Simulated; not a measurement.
## Cu started on a B site and an As vacancy, 6.19 Å apart on the ideal sites in zincblende BAs, 63 atoms, charge 0

All numbers come from an electronic-structure code (PAW, plane waves, no spin–orbit coupling) at the single k point (¼, ¼, ¼) without its symmetry partners. The atoms were relaxed with PBEsol in a fixed cell; other functionals are single points on those atoms unless said otherwise. The valence top and gap of the host come from its small cell on a dense mesh, with the band extrema sought between the mesh points, lined up by the mean potential, PBEsol gap 1.08 eV, r²SCAN gap 1.36 eV.

Cell: a = 9.536 Å, b = 9.536 Å, c = 9.536 Å, α = 90.00°, β = 90.00°, γ = 90.00°.

Nearest atoms after relaxation, from the placed atom (for vacancies from the middle of the vacant sites): As at 2.20 Å, As at 2.20 Å, As at 2.23 Å, As at 2.24 Å, B at 3.36 Å, B at 3.37 Å, B at 3.37 Å, B at 3.38 Å.

Chemical potentials μ are those of reference phases of the elements at zero temperature by the same functional (the usual solids, diamond for C, grey Sn, and the molecules H2, N2, O2, F2, Cl2, Br2 and S8).

```tsv
functional	E(defect) − E(host) − Σ nμ + q·E_VBM (eV)	monopole (eV)	alignment (eV)	formation energy at E_F = VBM (eV)	moment (μB)	wall time, shared host
PBEsol	7.57	0.00	0.00	7.57	1.0	6.1 s on NVIDIA GB200 (relaxation)
```

(1) Estimate the formation energy and moment that r²SCAN gives on these atoms.

r²SCAN one-electron levels near the gap (the ten most localised at most), from the host's valence top:

```
level (eV)  spin  filling  atoms sharing it  element of the atom with most weight
     -0.17    up     1.00              15.2                                    Cu
     -0.07    up     1.00              12.4                                    Cu
      0.01  down     1.00              12.3                                    Cu
      0.24  down     0.00              10.8                                    Cu
      0.35  down     0.00               7.0                                     B
      0.78    up     0.00               4.5                                     B
      0.90    up     0.00               8.7                                     B
      1.15    up     0.00               6.6                                     B
      1.29  down     0.00               9.2                                     B
      1.50  down     0.00               8.1                                     B
```

The charge may sit partly in a band of the host, at the cell's one k point and not at the band edge; then the formation energy is too high and the charge correction doesn't apply as it stands.

All elements are taken at their own reference at once; growth conditions shift these energies, within the limits that competing phases set.

One k point and a cell of this size can leave errors of several tenths of an eV in such numbers.

Answers

(1) 7.89 eV at E_F = VBM, moment 1.0 μB.
